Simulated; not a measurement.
## Cs₂TiCoC₆N₆, before and after

The guess for Cs₂TiCoC₆N₆ was made by a generator: cyanide-bridged rock-salt net of two metals, 2 guest cations a cell (Fm-3m, No. 225). The dimensions are guesses.

start.xyz

```xyz
16
Lattice="0.0000 5.1170 5.1170 5.1170 0.0000 5.1170 5.1170 5.1170 0.0000" Properties=species:S:1:pos:R:3 pbc="T T T"
Cs    2.5585    2.5585    2.5585
Cs    7.6755    7.6755    7.6755
Ti    5.1170    5.1170    5.1170
Co    0.0000    0.0000    0.0000
C     1.9170    5.1170    5.1170
C     5.1170    1.9170    5.1170
C     5.1170    5.1170    1.9170
C     8.3170    5.1170    5.1170
C     5.1170    8.3170    5.1170
C     5.1170    5.1170    8.3170
N     3.0870    5.1170    5.1170
N     5.1170    3.0870    5.1170
N     5.1170    5.1170    3.0870
N     7.1470    5.1170    5.1170
N     5.1170    7.1470    5.1170
N     5.1170    5.1170    7.1470
```

The calculation used DFT PBE, scalar-relativistic, plane waves, PAW. Cutoff 420 eV, Gaussian smearing, Γ-centred meshes. Cell and atoms relax first on a coarse mesh and then on a finer one. In between, the cell is made exact in the group found at 0.06 Å. In metals the finer mesh still leaves noise of several meV/atom or more. The steps can't lower the symmetry of their start. Collinear spin, starting moments Ti 1.0; Co 3.0 μB.

end.xyz

```xyz
16
Lattice="0.0000 5.2181 5.2181 5.2181 0.0000 5.2181 5.2181 5.2181 0.0000" Properties=species:S:1:pos:R:3 pbc="T T T"
Cs    2.6090    2.6090    2.6090
Cs    7.8271    7.8271    7.8271
Ti    5.2181    5.2181    5.2181
Co    0.0000    0.0000    0.0000
C     1.8999    5.2181    5.2181
C     5.2181    1.8999    5.2181
C     5.2181    5.2181    1.8999
C     8.5363    5.2181    5.2181
C     5.2181    8.5363    5.2181
C     5.2181    5.2181    8.5363
N     3.0819    5.2181    5.2181
N     5.2181    3.0819    5.2181
N     5.2181    5.2181    3.0819
N     7.3543    5.2181    5.2181
N     5.2181    7.3543    5.2181
N     5.2181    5.2181    7.3543
```

The symmetry stays Fm-3m (No. 225). The volume per atom grows by 6.0 %, from 16.7 to 17.8 Å³. The shortest distance goes from 1.17 Å (C–N) to 1.18 Å (C–N).

- Volume per atom: 17.76 Å³
- Density: 3.09 g/cm³
- Energy over the elements: −0.14 eV/atom
- Gap on the 6×6×6 mesh of the 16-atom cell: 0 eV (a metal)
- Net moment per atom: 0.19 μB
- Moment by site: Ti 1.1; Co 0.3 μB

Energies over the elements count from the elements' standard structures at the same level (N₂ as a molecule), with no fitted energy shifts. Whether it is stable depends on the other phases of the system, which aren't compared here.

The last run used collinear spin and Gaussian smearing of 0.10 eV. In such compounds of Co and Ti a zero gap at this level may well be an artefact, since no Hubbard U is applied. The reference form of C is held partly by dispersion forces, which this level lacks. The magnetic state reached may not be the lowest. A structure relaxed within its symmetry needn't be a true minimum. In all, the 3 runs took 4.5 min on 1 thread of Intel(R) Xeon(R) 6975P-C (Granite Rapids) (shared host). Site moments count only spheres around the atoms; the net moment includes the space between them.
